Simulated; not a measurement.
The cell is a free-standing honeycomb monolayer of LiF; cell and atoms were relaxed with r2SCAN. In-plane lattice: a = 3.086 Å, b = 3.086 Å, γ = 120.0°; thickness between the outer nuclei 0.00 Å. Li has 3 F at 1.78 Å; F has 3 Li at 1.78 Å.

```cif
data_structure
_symmetry_space_group_name_H-M 'P 1'
_symmetry_Int_Tables_number 1
_cell_length_a 3.0860
_cell_length_b 3.0860
_cell_length_c 24.6000
_cell_angle_alpha 90.000
_cell_angle_beta 90.000
_cell_angle_gamma 120.000
_cell_volume 202.89
loop_
_atom_site_label
_atom_site_type_symbol
_atom_site_fract_x
_atom_site_fract_y
_atom_site_fract_z
_atom_site_occupancy
Li1 Li 0.33333 0.66667 0.33333 1
F1 F 0.66667 0.33333 0.33333 1
```
Periodic in the plane only; c spans the vacuum.

3 runs of the program on this cell differ in the functional (and in the settings that go with it). Levels are in eV from each run's valence top; v1 is the last filled band, c1 the first empty one.

Run A, mean stress 0.0 N/m (compression positive):
```
point      v5     v3     v1     c1     c2     c3
    Γ  -41.39  -0.61  -0.12   7.72   8.32   8.78
    M  -41.36  -1.12  -0.07  12.31  12.55  13.15
    K  -41.36  -1.39   0.00  13.53  13.92  14.72
```

Run B, mean stress -1.0 N/m (compression positive):
```
point      v5     v3     v1     c1     c2     c3
    Γ  -39.29  -0.66  -0.16   6.99   7.86   8.56
    M  -39.25  -1.18  -0.07  11.33  11.52  12.43
    K  -39.25  -1.50   0.00  12.41  12.81  13.96
```

Run C, mean stress 0.0 N/m (compression positive):
```
point      v5     v3     v1     c1     c2     c3
    Γ  -42.39  -0.62  -0.15   8.65   9.24   9.83
    M  -42.36  -1.19  -0.07  13.25  13.56  14.06
    K  -42.36  -1.47   0.00  14.48  15.02  15.64
```

Q: Match the runs to LDA, r2SCAN, HSE06.

A: A is r2SCAN, B is LDA, C is HSE06. In order of the gap: LDA 6.99, r2SCAN 7.72, HSE06 8.65 eV.

(Calculated; spin-unpolarised; the phase may be known or hypothetical.)

The program warns that its thresholds are loose for a hybrid's stress.

The meshes of the hybrids are coarse, so their gaps aren't converged to the digits shown.

Cost: 6 timed runs behind this (inputs of 2 atoms) needed 1.8 to 20 s of wall time each (median 6.3 s), on 2 threads of AMD EPYC 7R13 (Zen 3), plus one NVIDIA H100 GPU for 3 of the runs. Of these: LDA single point, 1.8 s on 2 threads; r2SCAN single point, 5.2 s on 2 threads; r2SCAN relaxation, 7.5 s on one NVIDIA H100 GPU, with 2 threads; HSE06 single point, 15 s on one NVIDIA H100 GPU, with 2 threads. The times give a sense of scale, and aren't a controlled comparison. The hosts were shared, and the program was a development build.
